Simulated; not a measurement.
The computed numbers are results of PBE, scalar-relativistic (no spin polarisation) in a plane-wave PAW code at 420 eV, Γ-centred 10×10×10 mesh, 0.05 eV Gaussian smearing; PAW files: the program's generated set soft_2.

The calculation on ScX, where X is one element, gave:

```
Space group                                           : Fm-3m (No. 225)
Conventional cell                                     : a = 6.030 Å, b = 6.030 Å, c = 6.030 Å, α = 90.00°, β = 90.00°, γ = 90.00°
Volume                                                : 27.41 Å³/atom
Band gap                                              : zero (metallic)
Density of states at the Fermi level                  : 0.19 states/(eV·atom)
Bader charges                                         : Sc 1.43; X -1.43 e
Formation energy from the elements (0 K, uncorrected) : -0.68 eV/atom
Bulk modulus (Birch–Murnaghan)                        : 59 GPa
Pressure derivative B0′                               : 4.3
```

Sites: Sc on 4b, X on 4a.

Q: Which element is X?
A. Pb
B. At
C. Tl
D. Bi

A: D. X is Bi, so the compound is ScBi.

This is a trial structure made by placing the elements on a prototype's sites, so it needn't be the stable form.

For elements this heavy, spin–orbit coupling would shift levels and gaps; it isn't included here.

Timing: 8 of the runs behind this (PBE single point; inputs of 2 atoms) took 1.2 to 11 s of wall time each (median 1.2 s), on 2 threads of Arm Neoverse V1. Launch command: `dft run input.yaml --threads 2 --pin off --max-ram 2662MiB --backend cpu --events-out ev --progress --plain --runs-dir out`. The hosts were shared, and the program was a development build.
